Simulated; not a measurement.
Geometry optimisation: input, command and trajectory.

```yaml
crystal:
  lattice:
    - [3.3338911032, 0.0, 0.0]
    - [0.0, 3.3338911032, 0.0]
    - [0.0, 0.0, 28.0]
  atoms:
    - { symbol: Gd, position: [0.0, 0.0, 0.4999975175], spin: 7.45 }
    - { symbol: "N", position: [0.5, 0.5, 0.5000024825] }
  periodic: [true, true, false]
basis:
  ecutwfc: 420
kpoints:
  mp_grid: { grid: [12, 12, 1] }
hamiltonian:
  xc: pbe
  dispersion: d3bj
scf:
  occupations: { method: gaussian, width: 0.1 }
  lower_state_search: "off"
output:
  forces: true
  stress: true
  eigenvalues: true
  populations: true
magnetization:
  spin_polarized: true
relax:
  adjacent_minimum: "off"
  f_tol: 0.005
  max_steps: 80
  cell: { stress_2d_tol: 0.02 }
```

```bash
dft run input.yaml --threads 2 --pin off --max-ram 4096MiB --backend cpu --events-out ev --progress --plain --runs-dir out
```

Theory: DFT PBE+D3(BJ), scalar-relativistic, plane waves, PAW.

Of 3 frames 3 are shown, positions in Å and forces in eV/Å; the SCF threshold varies from step to step. Steps run on the plane waves of an earlier cell, with a Pulay correction in the pressure. The basis is chosen afresh for the last frame, the zero of the energies, and can be on the way; energy and pressure step there, also at an unchanged geometry.

```xyz
2
Lattice="3.3339 0.0000 0.0000 0.0000 3.3339 0.0000 0.0000 0.0000 28.0000" Properties=species:S:1:pos:R:3:forces:R:3 pbc="T T F" step=1 free_energy_over_end_meV_per_atom=0.00
Gd    0.0000    0.0000   14.0000    0.0000    0.0000    0.0000
N     1.6669    1.6669   14.0000    0.0000    0.0000    0.0000
2
Lattice="3.3346 0.0000 0.0000 0.0000 3.3346 0.0000 0.0000 0.0000 28.0000" Properties=species:S:1:pos:R:3:forces:R:3 pbc="T T F" step=2 free_energy_over_end_meV_per_atom=0.01
Gd    0.0000    0.0000   14.0000    0.0000    0.0000    0.0000
N     1.6673    1.6673   14.0000    0.0000    0.0000    0.0000
2
Lattice="3.3346 0.0000 0.0000 0.0000 3.3346 0.0000 0.0000 0.0000 28.0000" Properties=species:S:1:pos:R:3:forces:R:3 pbc="T T F" step=3 free_energy_over_end_meV_per_atom=0.00
Gd    0.0000    0.0000   14.0000    0.0000    0.0000    0.0000
N     1.6673    1.6673   14.0000    0.0000    0.0000    0.0000
```

Time: 32 s on 2 threads of Intel(R) Xeon(R) 6975P-C (Granite Rapids), with other jobs on the host, peak memory 0.75 GiB.

The state reached may not be the lowest one. Spin-orbit coupling is left out, which matters for the bands of heavy elements. Without a Hubbard U the f levels lie too near the Fermi level, so gaps, band edges and the localisation of f electrons are unreliable. The sheet is a generated trial structure of the square type, which may not exist.
